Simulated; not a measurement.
Suppose GePt₃ takes space group R-3m (No. 166), with Ge on 3a; Pt on 6c and 3b.

Theory: DFT PBE, scalar-relativistic, plane waves, PAW. Cutoff 420 eV, Γ-centred mesh, Gaussian smearing, no spin polarisation.

The zero of energy is the elements' standard structures at the same level; no fitted shifts are applied.

**Question.** Which cell and coordinates does it relax to?

**Answer.**

Space group R-3m:H (No. 166). a = 4.269 Å, b = 4.269 Å, c = 12.299 Å, α = 90.00°, β = 90.00°, γ = 120.00°
| atom | site | symmetry | x | y | z |
| --- | --- | --- | --- | --- | --- |
| Ge | 3a | -3m | 0.0000 | 0.0000 | 0.0000 |
| Pt | 6c | 3m | 0.0000 | 0.0000 | 0.7289 |
| Pt | 3b | -3m | 0.6667 | 0.3333 | 0.8333 |

Ge has 6 Pt at 2.58 Å and 8 Pt at 3.21–3.33 Å; around Pt on a site of symmetry 3m lie 3 Ge at 2.58 Å, 7 Pt at 2.78–2.90 Å and 1 Ge at 3.33 Å; Pt on a site of symmetry -3m has 8 Pt at 2.78–2.82 Å and 6 Ge at 3.21 Å. Another local minimum with the same sites may exist.

**Question.** Where does its energy lie, and is it a metal?

**Answer.** The energy over the elements is −0.10 eV/atom. The gap on the 12×12×12 mesh of the 4-atom cell is 0 eV (a metal). A negative formation energy is needed for stability but isn't enough: competing phases decide.

The last run used Gaussian smearing of 0.10 eV. These runs have no spin–orbit coupling, which can matter for Pt. A structure relaxed within its symmetry needn't be a true minimum.

Wall time of the runs with 4 atoms in the input, where recorded: PBE single point, 2.1 s; PBE cell relaxation (2 runs), 27 to 54 s each. They ran on one thread of Intel Xeon 6975P-C (Granite Rapids). Launch command: `dft run input.yaml --threads 1 --pin off --max-ram 2560MiB --backend cpu --events-out ev --progress --plain --runs-dir out`. This isn't a like-for-like benchmark. The hosts were shared, and the program was a development build.
